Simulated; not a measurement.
A relaxed cell of InO2 is given with its symmetry left out. The cell was found from a structure generator's guess, not taken from experiment.

Level of theory: DFT PBE+D3(BJ), scalar-relativistic, plane waves, PAW. Cutoff 420 eV, Γ-centred mesh, Gaussian smearing, collinear spin.

This is a two-dimensional sheet: the third axis spans vacuum and isn't periodic.

```
In O
1.0
     3.43091    0.00000    0.00000
    -1.71546    2.97126    0.00000
     0.00000    0.00000   36.12364
In O
2 4
Cartesian
  0.0000 0.0000 8.6919
  0.0000 1.9808 12.3081
  0.0000 1.9808 9.6681
  1.7155 0.9904 7.7656
  1.7155 0.9904 13.2344
  0.0000 0.0000 11.3319
```

The zero of energy is the elements' standard structures at the same level (O₂ as a molecule); no fitted shifts are applied.

Q: What layer group does it have?

A: p-3m1 (No. 72). In-plane cell: a = 3.431 Å, b = 3.431 Å, γ = 120.0°, thickness 5.47 Å between the outermost nuclei. In at height 0.93 Å has 6 O at 2.19–2.21 Å; O at height 1.90 Å has 3 In at 2.21 Å; O at height 0.00 Å has 3 In at 2.19 Å.

Q: How far does it lie from the elements in energy?

A: −0.82 eV/atom. Whether it is stable depends on the other phases of the system, which aren't compared here.

Q: Is it a metal?

A: Yes, bands cross the Fermi level on the 12×12×1 mesh.

Q: Which magnetic moments does it keep?

A: 0.33 μB per atom net, the space between the atoms included; by site: O 0.6 (×2), 0.4 (×2) μB.

The last run used collinear spin, a 12×12×1 mesh for its 6-atom cell and Gaussian smearing of 0.10 eV. Another magnetic order may lie lower. A structure relaxed within its symmetry needn't be a true minimum.

Wall times with 6 atoms in the input, where recorded: PBE+D3(BJ) single point (3 runs), 13 to 77 s each; PBE+D3(BJ) cell relaxation (2 runs), 4 to 10 min each. They ran on one thread of Intel Xeon at 2.5 GHz (Skylake/Cascade Lake). Launch command: `dft run input.yaml --threads 1 --pin off --max-ram 2560MiB --backend cpu --events-out ev --progress --plain --runs-dir out`. This isn't a like-for-like benchmark. The hosts were shared, and the program was a development build.
